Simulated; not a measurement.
Cu started in the widest void in chalcopyrite CuGaSe2, 65 atoms, charge +1

All numbers come from an electronic-structure code (PAW, plane waves, no spin–orbit coupling) at the single k point (¼, ¼, ¼) without its symmetry partners. The atoms were relaxed with PBEsol in a fixed cell; other functionals are single points on those atoms unless said otherwise. The valence top and gap of the host come from the perfect supercell at Γ, which can miss a band edge that doesn't fold there, PBEsol gap 0.10 eV, HSE06 gap 1.39 eV. The charge correction uses an assumed dielectric constant of 11.

Cell: a = 11.140 Å, b = 11.140 Å, c = 11.071 Å, α = 90.00°, β = 90.00°, γ = 90.00°.

Nearest atoms after relaxation, from the placed atom (for vacancies from the middle of the vacant sites): Cu at 2.42 Å, Cu at 2.42 Å, Ga at 2.56 Å, Ga at 2.57 Å, Se at 2.72 Å, Se at 2.77 Å, Se at 2.77 Å, Se at 2.81 Å.

Chemical potentials μ are those of reference phases of the elements at zero temperature by the same functional (the usual solids, diamond for C, grey Sn, and the molecules H2, N2, O2, F2, Cl2, Br2 and S8).

```csv
functional,E(defect) − E(host) − Σ nμ + q·E_VBM (eV),monopole (eV),alignment (eV),formation energy at E_F = VBM (eV),moment (μB),"wall time, shared host"
PBEsol,1.09,0.17,0.14,1.40,0 (no spin),27 s on NVIDIA H100 (relaxation)
```

(1) Estimate the formation energy and moment that HSE06 gives on these atoms.

HSE06 one-electron levels near the gap (the ten most localised at most), from the host's valence top, not corrected for the charge's images:

```
level (eV)  spin  filling  atoms sharing it  element of the atom with most weight
     -0.24  both     2.00              52.6                                spread
     -0.19  both     2.00              50.6                                spread
```

All elements are taken at their own reference at once; growth conditions shift these energies, within the limits that competing phases set.

The runs had no spin; a d shell or close levels can favour a state with a moment.

One k point and a cell of this size can leave errors of several tenths of an eV in such numbers.

Results:

(1) 0.78 eV at E_F = VBM (0.47 eV before the monopole term 0.17 eV and the alignment 0.14 eV), moment 0 (no spin).
